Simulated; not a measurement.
The calculation used DFT PBE, scalar-relativistic, plane waves, PAW. All cells share a 420 eV cutoff and Γ-centred k meshes spaced at most about 0.3 Å⁻¹ (2π included). No spin polarisation.

All energies are static (0 K, no zero-point motion).

Two relaxed structures of Al₅GaSb₆:

A.

```
Al Ga Sb
1.0
     4.38760    0.00000    0.00000
    -2.19380    3.79978    0.00000
     0.00000    0.00000   21.67542
Al Ga Sb
5 1 6
Direct
  0.66667 0.33333 0.16677
  0.66667 0.33333 0.50015
  0.66667 0.33333 0.83321
  0.33333 0.66667 0.00005
  0.33333 0.66667 0.33349
  0.33333 0.66667 0.66703
  0.66667 0.33333 0.29151
  0.66667 0.33333 0.62499
  0.66667 0.33333 0.95804
  0.33333 0.66667 0.12479
  0.33333 0.66667 0.45824
  0.33333 0.66667 0.79152
```

B.

```
Al Ga Sb
1.0
     4.40085    0.00000    0.00000
    -2.20042    3.81125    0.00000
     0.00000    0.00000   21.55716
Al Ga Sb
5 1 6
Direct
  0.00000 0.00000 0.00001
  0.66667 0.33333 0.16678
  0.33333 0.66667 0.33369
  0.66667 0.33333 0.66649
  0.33333 0.66667 0.83326
  0.00000 0.00000 0.49988
  0.66667 0.33333 0.04170
  0.33333 0.66667 0.20850
  0.00000 0.00000 0.37510
  0.66667 0.33333 0.54149
  0.33333 0.66667 0.70816
  0.00000 0.00000 0.87494
```

Question: Which is lower in energy, and by how much?

Answer: B is lower, by 8 meV/atom. A has Al and Ga ordered on wurtzite sites, space group P3m1 (No. 156), 30.1 Å³/atom and a gap of 0.48 eV on its mesh; B has Al and Ga ordered on zinc blende sites, space group P3m1 (No. 156), 30.1 Å³/atom and a gap of 0.59 eV. Counting Sb atoms around Al and Ga (those within 1.25 times the shortest such distance or 1.15 times the sum of covalent radii), A and B both have Al 4, Ga 4. Both come from invented guesses.

These runs have no spin–orbit coupling, which can matter for Sb. Kohn–Sham gaps at this level usually fall short of measured ones. The missing spin–orbit coupling can work the other way here. Cells relaxed within their symmetry can be saddle points.
